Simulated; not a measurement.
# LiB: the cost of one run

Program: an electronic-structure code. Level of theory: DFT PBE, scalar-relativistic, plane waves, PAW. These are calculated values, not measurements.

## Step 1: Starting point

The structure is tetragonal, space group P4/mmm (No. 123). Conventional cell: a = 2.771 Å, b = 2.771 Å, c = 2.861 Å, α = 90.00°, β = 90.00°, γ = 90.00°. Li (site symmetry 4/mmm) has 8 B at 2.43 Å and 6 Li at 2.77 to 2.86 Å as nearest neighbours. Around B (site symmetry 4/mmm) lie 8 Li at 2.43 Å.

Coordinates:

```xyz
2
Lattice="2.7715 0.0000 0.0000 0.0000 2.7715 0.0000 0.0000 0.0000 2.8611" Properties=species:S:1:pos:R:3 pbc="T T T"
Li    0.0000    0.0000    1.4306
B     1.3857    1.3857    0.0000
```

Recipe of the guess: species swapped into a database cell of ZrRh (P4/mmm, No. 123), with Li on the Zr sites and B on the Rh sites. Lengths come from tabulated atomic sizes and are only a guess.

## Step 2: Probe: one point on a coarse mesh

The input, input.yaml:

```yaml
crystal:
  lattice:
    - [2.77146501, 0.0, 0.0]
    - [0.0, 2.77146501, 0.0]
    - [0.0, 0.0, 2.86112684]
  atoms:
    - { symbol: Li, position: [0.0, 0.0, 0.5] }
    - { symbol: B, position: [0.5, 0.5, 0.0] }
basis:
  ecutwfc: 420
kpoints:
  mp_grid: { grid: [6, 6, 6] }
hamiltonian:
  xc: pbe
scf:
  occupations: { method: gaussian, width: 0.1 }
  lower_state_search: "off"
output:
  forces: true
  stress: true
  eigenvalues: true
```

Command:

```sh
dft run input.yaml --threads 1 --pin off --max-ram 2048MiB --backend cpu --events-out ev --progress --plain --runs-dir out
```

Q: Estimate wall time and peak memory on 1 thread of Intel Xeon Platinum 8259CL at 2.50GHz (Skylake/Cascade Lake), shared host.

About 1.1 s, with a peak of 0.32 GiB.
